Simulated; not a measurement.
Nb started on a Na site and a F vacancy, 4.01 Å apart on the ideal sites in rocksalt NaF, 63 atoms, charge 0

Computed with DFT, PBEsol, PAW, plane waves.

Command:

```sh
dft run in.yaml --threads 8 --pin off --max-ram 118750MiB --runs-dir r --events-out ev --progress --plain --backend cuda --devices 0, --max-vram 170GiB
```

The input less its lattice and atoms (starting moments on atoms near the defect: 1 μB in all):

```yaml
crystal:
  symmetry: { detect: false }
kpoints:
  mp_grid: { grid: [1, 1, 1], shift: [0.25, 0.25, 0.25] }
hamiltonian:
  xc: pbesol
magnetization:
  spin_polarized: true
  initial_magnetization: 1
  spin_locking: { lock_magnetization: hard }
scf:
  occupations: { method: fermi_dirac, width: 0.01 }
relax:
  f_tol: 0.03
  max_steps: 80
  escape_saddle: false
  adjacent_minimum: "off"
output:
  forces: true
  eigenvalues: true
  populations: true
```

Start:

```
F Na Nb
1.0
     9.26000    0.00000    0.00000
     0.00000    9.26000    0.00000
     0.00000    0.00000    9.26000
F Na Nb
31 31 1
Direct
  0.24851 0.99803 0.99725
  0.25181 0.00297 0.50253
  0.25171 0.50375 0.99554
  0.25147 0.49964 0.49747
  0.74634 0.99997 0.99878
  0.74645 0.99991 0.50008
  0.75177 0.50045 0.99721
  0.74795 0.49690 0.49793
  0.00090 0.25154 0.99950
  0.00106 0.24941 0.49957
  0.00211 0.74937 0.99469
  0.00134 0.75272 0.49685
  0.49945 0.24994 0.99144
  0.49524 0.25109 0.49891
  0.50018 0.75148 0.00325
  0.50164 0.74953 0.49835
  0.00062 0.99975 0.25127
  0.99965 0.99574 0.74992
  0.99862 0.50167 0.24379
  0.00041 0.50025 0.74807
  0.50030 0.99957 0.24836
  0.50029 0.99725 0.74997
  0.49946 0.50299 0.25211
  0.50432 0.49698 0.74800
  0.25037 0.25281 0.74993
  0.24915 0.74806 0.24663
  0.24863 0.75367 0.74427
  0.75265 0.24723 0.25149
  0.75264 0.24792 0.75084
  0.75026 0.74932 0.24859
  0.74800 0.75155 0.75061
  0.99672 0.99804 0.99934
  0.99984 0.99770 0.49729
  0.99945 0.49938 0.99885
  0.99996 0.50266 0.50036
  0.49943 0.00306 0.00001
  0.49929 0.99936 0.50227
  0.49875 0.49890 0.00174
  0.25063 0.24865 0.99877
  0.25288 0.24869 0.49800
  0.24935 0.75044 0.99857
  0.25317 0.75372 0.50334
  0.74733 0.25143 0.00136
  0.75375 0.25191 0.50291
  0.75036 0.74936 0.00246
  0.74896 0.74852 0.49752
  0.24851 0.99887 0.24803
  0.25492 0.00245 0.75122
  0.24844 0.49983 0.24994
  0.25329 0.50175 0.75431
  0.75294 0.00045 0.25530
  0.74811 0.00496 0.75358
  0.74918 0.49964 0.24871
  0.75302 0.50203 0.74647
  0.00198 0.25142 0.24532
  0.99776 0.25006 0.75157
  0.99910 0.75010 0.24917
  0.00401 0.75175 0.75043
  0.49715 0.24973 0.25577
  0.49634 0.25017 0.75343
  0.50063 0.75124 0.25233
  0.50160 0.74880 0.75059
  0.50267 0.49993 0.50671
```

Steps:

```
 step  energy less the first (eV)  largest force component (eV/Å)
start                       0.000                           0.961
    1                      -0.317                           0.376
    2                      -0.521                           0.697
    3                      -0.619                           0.379
    4                      -0.661                           0.086
    5                      -0.665                           0.035
    6                      -0.666                           0.006
```

A structure on the way, about -0.52 eV from the start:

```xyz
63
Lattice="9.2600 0.0000 0.0000 0.0000 9.2600 0.0000 0.0000 0.0000 9.2600" Properties=species:S:1:pos:R:3 pbc="T T T"
F     2.3222    9.2269    9.2212
F     2.3332    9.2188    4.6790
F     2.3317    4.6850    9.1948
F     2.4169    4.7166    4.7169
F     6.9403    9.2551    9.2424
F     6.9191    9.2544    4.6312
F     6.9362    4.6401    9.2425
F     6.8146    4.6366    4.6348
F     9.2341    2.3273    9.2289
F     9.2127    2.3236    4.6693
F     9.2598    6.9450    9.2380
F     9.2522    6.9380    4.6303
F     4.6710    2.3226    9.1854
F     4.6947    2.4130    4.7168
F     4.6404    6.9321    9.2492
F     4.6501    6.8172    4.6267
F     9.2338    9.2291    2.3224
F     9.2495    9.2434    6.9417
F     9.2125    4.6780    2.3064
F     9.2442    4.6430    6.9235
F     4.6738    9.2151    2.3175
F     4.6377    9.2444    6.9275
F     4.7350    4.7390    2.4053
F     4.6447    4.6311    6.8014
F     2.3220    2.3202    6.9490
F     2.3180    6.9468    2.3118
F     2.3166    6.9527    6.9302
F     6.9522    2.3154    2.3161
F     6.9582    2.3089    6.9412
F     6.9564    6.9516    2.3125
F     6.9337    6.9404    6.9388
Na    0.0012    0.0006    9.2599
Na    0.0049    9.2551    4.6208
Na    0.0002    4.6309    9.2599
Na    0.0038    4.6300    4.6263
Na    4.6362    0.0089    0.0023
Na    4.6249    9.2589    4.6295
Na    4.6211    4.6203    9.2557
Na    2.3124    2.3049    9.2319
Na    2.2856    2.2697    4.6470
Na    2.3059    6.9595    0.0003
Na    2.2990    6.9804    4.6513
Na    6.9498    2.3120    9.2595
Na    6.9790    2.3010    4.6379
Na    6.9546    6.9547    0.0095
Na    6.9723    6.9773    4.6175
Na    2.3053    9.2318    2.3003
Na    2.3204    0.0019    6.9595
Na    2.2770    4.6596    2.2740
Na    2.2916    4.6346    6.9799
Na    6.9643    0.0099    2.3179
Na    6.9476    0.0182    6.9586
Na    6.9750    4.6419    2.2877
Na    6.9781    4.6318    6.9679
Na    9.2363    2.3146    2.2938
Na    9.2567    2.3085    6.9590
Na    0.0038    6.9571    2.3057
Na    0.0181    6.9656    6.9597
Na    4.6398    2.2759    2.2982
Na    4.6273    2.2938    6.9778
Na    4.6439    6.9791    2.2883
Na    4.6352    6.9737    6.9712
Nb    4.5559    4.5634    4.5476
```

End:

```
F Na Nb
1.0
     9.26000    0.00000    0.00000
     0.00000    9.26000    0.00000
     0.00000    0.00000    9.26000
F Na Nb
31 31 1
Direct
  0.25114 0.99700 0.99643
  0.25213 0.99796 0.50542
  0.25211 0.50601 0.99746
  0.25962 0.51767 0.51741
  0.74954 0.99855 0.99793
  0.74774 0.99657 0.50005
  0.74775 0.50066 0.99590
  0.73715 0.49274 0.49193
  0.99694 0.25120 0.99641
  0.99790 0.25217 0.50541
  0.99849 0.74958 0.99794
  0.99653 0.74778 0.50006
  0.50594 0.25217 0.99742
  0.51758 0.25958 0.51726
  0.50061 0.74780 0.99593
  0.49269 0.73721 0.49202
  0.99696 0.99700 0.25059
  0.99847 0.99853 0.74899
  0.99801 0.50603 0.25156
  0.99643 0.50065 0.74722
  0.50597 0.99803 0.25157
  0.50057 0.99652 0.74722
  0.51793 0.51787 0.25903
  0.49242 0.49258 0.73656
  0.25044 0.25050 0.75116
  0.25052 0.75173 0.24998
  0.24917 0.75083 0.75028
  0.75167 0.25055 0.24992
  0.75074 0.24925 0.75024
  0.75085 0.75090 0.24860
  0.74650 0.74657 0.74596
  0.00083 0.00090 0.00029
  0.00067 0.00072 0.49930
  0.00066 0.49989 0.00010
  0.00286 0.49943 0.49887
  0.49985 0.00073 0.00011
  0.49939 0.00300 0.49886
  0.49939 0.49943 0.00221
  0.25004 0.25007 0.99989
  0.24858 0.24865 0.50246
  0.24846 0.75211 0.99938
  0.24291 0.75785 0.50022
  0.75202 0.24851 0.99935
  0.75779 0.24295 0.50017
  0.75045 0.75050 0.99797
  0.75063 0.75068 0.49656
  0.25009 0.00043 0.24957
  0.24843 0.99993 0.75152
  0.24863 0.50307 0.24803
  0.24275 0.50075 0.75744
  0.75205 0.99998 0.24790
  0.75041 0.99859 0.74987
  0.75798 0.50081 0.24223
  0.75057 0.49719 0.75001
  0.00038 0.25011 0.24954
  0.99985 0.24848 0.75148
  0.99993 0.75211 0.24791
  0.99851 0.75048 0.74989
  0.50301 0.24870 0.24802
  0.50068 0.24287 0.75736
  0.50077 0.75797 0.24227
  0.49712 0.75065 0.75006
  0.49670 0.49676 0.49613
```

The calculation finished and met its thresholds.

Time: 14 s of wall time on one NVIDIA GB200 with 8 processor threads, on a host shared with other runs; peak host memory 2.1 GiB.

**Question.** How much energy did the relaxation gain, and which atom moved most?

**Answer.** 0.67 eV in 6 steps, from a start with small random displacements; atom 14 (F) moved 0.28 Å, the median atom 0.05 Å (drift of the whole cell removed).

The moment started at 1 μB and ended at 1.0 μB; no other spin state is shown. The one k point has no symmetry partners, which can distort the end along one axis.
